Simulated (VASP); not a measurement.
A run of VASP 6.6.1 is set up as follows.

INCAR

```
ALGO = Normal
EDIFF = 1E-6
ENCUT = 500
GGA = PS
GGA_COMPAT = F
ISIF = 2
ISMEAR = -1
LASPH = T
LCHARG = F
LREAL = F
LWAVE = F
NBANDS = 16
NELM = 120
PREC = Accurate
SIGMA = 0.1
```

The input KPOINTS:

```
k-points
0
Gamma
  9 9 9
```

POSCAR

```
GaSb
1.0
    0.0000000000      3.0553887138      3.0553887138
    3.0553887138      0.0000000000      3.0553887138
    3.0553887138      3.0553887138      0.0000000000
Ga Sb
1 1
Direct
    0.0000000000      0.0000000000      0.0000000000
    0.2500000000      0.2500000000      0.2500000000
```

Potentials or basis: VASP PAW PBE potentials, release 64 (Ga_d, Sb).

Launch:

```bash
$ cat potpaw_PBE.64/Ga_d/POTCAR potpaw_PBE.64/Sb/POTCAR > POTCAR
$ mpirun -np 1 vasp_std > vasp.out
```

Estimate the band gap on the k mesh.

0.02 eV.

Predict the pressure.

0.1 GPa.

Caveat: the smearing spreads over this small gap; semilocal functionals underestimate gaps, and a narrow one can read as zero; the PAW data sets were made with another functional, which shifts forces and pressure a little; spin-orbit coupling is left out, which moves the levels of the heavy elements; an odd mesh through Γ misses points on the zone boundary, where band edges can lie.

**Measured values to compare with.**

From a printed reference work, data compilation, for a bulk crystal of GaSb at 4.2 K: band gap 0.811 eV (direct).

A measured gap of GaSb is 0.811 eV (direct; 4.2 K; a printed reference work, data compilation); the calculated 0.02 eV misses it by -0.79 eV. Spin-orbit coupling on Ga, Sb is left out. The value is that of PBEsol on a finite k mesh, which can miss the band edges, without temperature or zero-point motion. Semilocal functionals fall short of measured gaps as a rule.

Cost: the PBEsol single point behind this (2 atoms in its input) needed 24 s of wall time on one MPI rank of Intel Xeon 8481C. The host was shared with other jobs, which can slow a run.
